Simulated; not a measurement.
**MgI2: a single-point run**

Wanted: a converged single-point run for MgI2, and a check of what comes out. The structure is shown as the input types it. The cell is built on a prototype (3R-MoS2 type) and needn't be the phase found in nature.

Program: an electronic-structure code. Level of theory: density functional or hybrid calculation with the settings of its input, plane waves (as first typed). These are calculated values, not measurements.

4 further runs of the same task are left out: 2 that didn't finish, 2 set aside as unsound or not needed.

## Step 1: The system as given

Symmetry: R3m, No. 160, trigonal system. The conventional cell has a = 4.055 Å, b = 4.055 Å, c = 21.766 Å, α = 90.00°, β = 90.00°, γ = 120.00°. Mg (site symmetry 3m) is surrounded by 6 I at 2.98 Å. I (site symmetry 3m) is surrounded by 3 Mg at 2.98 Å.

Structure file:

```cif
data_structure
_symmetry_space_group_name_H-M 'P 1'
_symmetry_Int_Tables_number 1
_cell_length_a 7.6238
_cell_length_b 7.6238
_cell_length_c 7.6238
_cell_angle_alpha 30.846
_cell_angle_beta 30.846
_cell_angle_gamma 30.846
_cell_volume 103.32
loop_
_atom_site_label
_atom_site_type_symbol
_atom_site_fract_x
_atom_site_fract_y
_atom_site_fract_z
_atom_site_occupancy
Mg1 Mg 0.99999 0.99999 0.99999 1
I1 I 0.41792 0.41792 0.41792 1
I2 I 0.24876 0.24876 0.24876 1
```

## Step 2: The calculation

Input file input.yaml:

```yaml
crystal:
  lattice:
    - [2.0274773882, 1.1705646158, 7.255423456]
    - [-2.0274773882, 1.1705646158, 7.255423456]
    - [0.0, -2.3411292317, 7.255423456]
  atoms:
    - { symbol: Mg, position: [-1.00368e-05, -1.00368e-05, -1.00368e-05] }
    - { symbol: I, position: [0.4179194843, 0.4179194843, 0.4179194843] }
    - { symbol: I, position: [0.2487572191, 0.2487572191, 0.2487572191] }
kpoints:
  mp_grid: { grid: [6, 6, 6] }
hamiltonian:
  xc: pbesol
scf:
  occupations: { method: fixed }
  n_extra_bands: 4
  convergence: { dr2_threshold: 0.01 }
  max_iter: 93
output:
  forces: true
  stress: true
  eigenvalues: true
```

Started as:

```bash
$ dft run input.yaml --threads 4 --pin off --max-ram 3686MiB --backend cpu --events-out ev --progress --plain --runs-dir out
```

What happens when this is run?

The program finished normally, with warnings (force scf threshold loose, stress scf threshold loose). Its log warns: «scf.convergence.dr2_threshold = 1e-2 eV is looser than this run's default, which is 1e-7 eV or tighter. The error in the forces grows as the threshold's square root ...»

The threshold asked is loose, but the program put off the close and ended at dr2 = 4.8e-7, so little accuracy was lost here.

Run again and compare: delete scf.convergence.dr2_threshold (the default then holds).

Timing: of two timed runs behind this (inputs of 3 atoms), the shorter took 7 s of wall time and the longer 8.3 s, on 4 threads (processor not recorded). Of these: PBEsol single point, 8.3 s. The program was a development build.
